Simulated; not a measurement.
Rocksalt RbH, relaxed with r2SCAN in a plane-wave code. It is cubic, Fm-3m (No. 225); a = 6.004 Å in the conventional setting, 27.06 Å³ an atom. Around Rb lie 6 H at 3.00 Å; around H lie 6 Rb at 3.00 Å.

The axes x, y and z are those of this cell:
```yaml
crystal:
  lattice:
    - [0.00000, 3.00212, 3.00212]
    - [3.00212, 0.00000, 3.00212]
    - [3.00212, 3.00212, 0.00000]
  atoms:
    - { symbol: Rb, position: [0.00000, 0.00000, 0.00000] }
    - { symbol: H, position: [0.50000, 0.50000, 0.50000] }
```

Unstrained: PBE gives a direct gap of 2.911 eV at L. r2SCAN gives a direct gap of 3.323 eV at L. HSE06 gives a direct gap of 3.907 eV at L. Meshes: PBE 8×8×8, r2SCAN 8×8×8, HSE06 6×6×6. Strains are changes of length per length. After each strain the atoms were relaxed again with r2SCAN within the symmetry that the strain leaves, so tilts or polar shifts that break it weren't tested; points keep the names that they have in the unstrained zone. The values are computed, spin-unpolarised, and not measurements.

Task: Estimate what isotropic +5.81 % on every length does to the gap.

Result: PBE: the gap goes from 2.911 to 2.933 eV (+0.022 eV). r2SCAN: the gap goes from 3.323 to 3.349 eV (+0.026 eV). HSE06: the gap goes from 3.907 to 3.885 eV (-0.022 eV). The r2SCAN energy rises by 26.3 meV an atom.

Task: One strain changed the r2SCAN stress by xx -0.21, yy -0.21, zz -1.09 GPa (compression positive) and the gap by +0.012 eV (PBE), +0.012 eV (r2SCAN), -0.001 eV (HSE06). Which kind of strain was it, and roughly how large?

Result: Uniaxial +5.25 % along z, other directions held. The pattern of the stress gives the kind; the size needs the stiffness, so it is an estimate.

Task: Apply uniaxial -3.11 % along [111], other directions held. How far does the gap move, against the unstrained cell?

Result: PBE: the gap goes from 2.911 to 2.833 eV (-0.078 eV); it turns from direct (L) to indirect (L → L [(0, 0, 1/2)]). r2SCAN: the gap goes from 3.323 to 3.245 eV (-0.078 eV); it turns from direct (L) to indirect (L → L [(0, 0, 1/2)]). HSE06: the gap goes from 3.907 to 3.831 eV (-0.076 eV); it turns from direct (L) to indirect (L → L [(0, 0, 1/2)]). The r2SCAN energy rises by 1.8 meV an atom.

The meshes of the hybrids are coarse, so their gaps aren't converged to the digits shown.

Wall time of the runs with 2 atoms in the input: PBE single point (4 runs), 1.1 to 1.8 s each; r2SCAN single point (4 runs), 2.7 to 4.5 s each; HSE06 single point (4 runs), 36 to 92 s each. They ran on 2 to 4 threads of Arm Neoverse N1 (where recorded). Launch command of the longest: `dft run input.yaml --threads 2 --pin off --max-ram 2211MiB --backend cpu --events-out ev --progress --plain --runs-dir out`. This isn't a like-for-like benchmark. Some hosts were shared, and the program was a development build.
